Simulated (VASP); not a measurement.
GaSb (strained wurtzite): one PBE single-point calculation in two programs

```yaml
crystal:
  lattice:
    - [4.15069, 0.00000, 0.00000]
    - [-2.07535, 3.59461, 0.00000]
    - [0.00000, 0.00000, 6.83516]
  atoms:
    - { symbol: Ga, position: [0.33333, 0.66667, 0.00072] }
    - { symbol: Ga, position: [0.66667, 0.33333, 0.50072] }
    - { symbol: Sb, position: [0.33333, 0.66667, 0.37428] }
    - { symbol: Sb, position: [0.66667, 0.33333, 0.87428] }
```

The two codes use different PAW datasets and cutoffs. VASP's cell holds 36 valence electrons and the unnamed code's 56. The unnamed code's stress includes a Pulay correction; VASP's doesn't.

Cutoffs: 520 eV in VASP, 420 eV in the unnamed code. k meshes: 12×12×4 and 12×12×4.

```csv
,VASP,unnamed code
gap between bands v and c,0.31 eV,0.31 eV
least direct gap,0.31 eV,0.31 eV
pressure,10.7 GPa,10.6 GPa
```

Band v is the last that the valence electrons fill when counted band by band, and c is the next. Levels in eV from the top of v, the unnamed code:

| point | v−1 | v | c | c+1 |
| --- | --- | --- | --- | --- |
| Γ | 0.00 | 0.00 | 0.31 | 0.88 |
| M | -2.83 | -1.47 | 0.60 | 1.89 |
| K | -3.49 | -3.22 | 1.34 | 4.49 |
| A | -0.90 | -0.90 | 1.05 | 1.05 |
| L | -2.44 | -2.44 | 0.73 | 0.73 |
| H | -2.06 | -2.06 | 1.45 | 1.45 |

VASP:

```tsv
point	v−1	v	c	c+1
Γ	0.00	0.00	0.31	0.89
M	-2.85	-1.48	0.59	1.88
K	-3.50	-3.23	1.32	4.48
A	-0.91	-0.91	1.04	1.04
L	-2.45	-2.45	0.72	0.72
H	-2.06	-2.06	1.43	1.43
```

Time and hardware: the PBE single point behind this (4 atoms in its input) needed 2.3 min of wall time on one MPI rank of Intel Xeon Platinum 8488C. Command: `mpirun -np 1 vasp_std`. The host was shared, so the time is rough.
